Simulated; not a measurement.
## Formation energy of OsRu

```
CELL_PARAMETERS angstrom
2.73504 0.00000 0.00000
-1.36752 2.36862 0.00000
0.00000 0.00000 4.32818
ATOMIC_POSITIONS crystal
Ru 0.00000 0.00000 0.00000
Os 0.33333 0.66667 0.50000
```

The cell comes from a relaxation on PAW files under the same functional, begun from a database entry that needn't be the ground state.

All numbers are PBE results (scalar-relativistic) from the program, with a Γ-centred 17×17×10 k mesh, Fermi–Dirac smearing of 0.05 eV, no spin polarisation. Methods: LAPW: all electrons, basis error target 0.5 meV/atom; PAW: frozen-core files, cutoff 420 eV; crystal datasets: all electrons, by PAW datasets that the program makes for each cell.

The elements are taken as Os hcp, Ru hcp, each relaxed on PAW files under the same functional and computed by the same method as the compound; zero-point and thermal terms are left out.

Spin–orbit coupling is left out, which matters for the heavy atoms.

**Question.** What is the formation energy by LAPW, and how far do the other methods lie from it?

**Answer.** -0.008 eV/atom; PAW +0.1 meV/atom; crystal datasets 0.0 meV/atom. The compound is bound against these elements; other compounds of the system weren't compared.

**Question.** Give the LAPW value for one formula unit in kJ/mol.

**Answer.** -0.008 eV/atom × 2 atoms × 96.485 kJ/(mol·eV) = -1.5 kJ/mol, at zero temperature and without zero-point motion.

**Question.** How does the cell move when LAPW relaxes it further?

**Answer.** The volume goes from 14.020 to 14.018 Å³/atom (-0.01 %).

Time and hardware: 4 timed runs behind this (inputs of 2 atoms) took 4.8 s to 3.6 min of wall time each, on 2 threads of Arm Neoverse V2. Launch command: `dft run input.yaml --threads 2 --pin off --max-ram 5120MiB --backend cpu --events-out ev --progress --plain --runs-dir out`. The hosts were shared with other jobs. The program was a development build.
